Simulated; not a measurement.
A generator proposed this cell of ZrO2.

Only a and b repeat, and vacuum parts the sheet from its images along c.

```
CELL_PARAMETERS angstrom
3.47512 0.00000 0.00000
-1.73756 3.43214 0.00000
0.00000 0.00000 17.00000
ATOMIC_POSITIONS crystal
Zr 0.98387 0.96773 0.49127
O 0.37952 0.75905 0.57957
O 0.63041 0.26082 0.42043
```

These are results of an electronic-structure code, DFT PBE, scalar-relativistic, plane waves, PAW, not measurements. Settings: cutoff 420 eV, Γ-centred mesh 6×6×1 on the computed 3-atom cell, Gaussian smearing of 0.10 eV; no spin polarisation.

Formation energies are uncorrected and refer to the elements' standard structures at the same level (O₂ as a molecule).

Q: What does a single point on this coarse mesh give?

A: The largest force is 5.07 eV/Å, and the energy is −1.81 eV/atom against the elements. The shortest distance is 2.34 Å.

Q: How much does it gain on relaxing, and where does it end?

A: Relaxing gains about 1.4 eV/atom in 13 ionic steps and ends at −3.200 eV/atom on the finer mesh. The symmetry goes from cm11 (No. 13) to p-3m1 (No. 72). The area per atom shrinks by 22.0 %, from 4.0 to 3.1 Å². The shortest distance goes from 2.34 Å (Zr–O) to 2.12 Å (Zr–O). In-plane cell: a = 3.277 Å, b = 3.277 Å, γ = 120.0°, thickness 1.93 Å between the outermost nuclei. Zr at height 0.96 Å has 6 O at 2.12 Å; O at height 1.93 Å has 3 Zr at 2.12 Å.

The last run used a 12×12×1 mesh for its 3-atom cell and Gaussian smearing of 0.02 eV. The relaxation can't lower the symmetry of the start. Symmetry constrained the relaxation, so the result can be a saddle point.

Wall times with 3 atoms in the input, where recorded: PBE single point, 15 s; PBE cell relaxation (2 runs), 36 s to 3.2 min each. They ran on one thread of Intel Xeon at 2.5 GHz (Skylake/Cascade Lake). Launch command: `dft run input.yaml --threads 1 --pin off --max-ram 2560MiB --backend cpu --events-out ev --progress --plain --runs-dir out`. The times give a sense of scale, and aren't a controlled comparison. The hosts were shared with other jobs. The program was a development build.
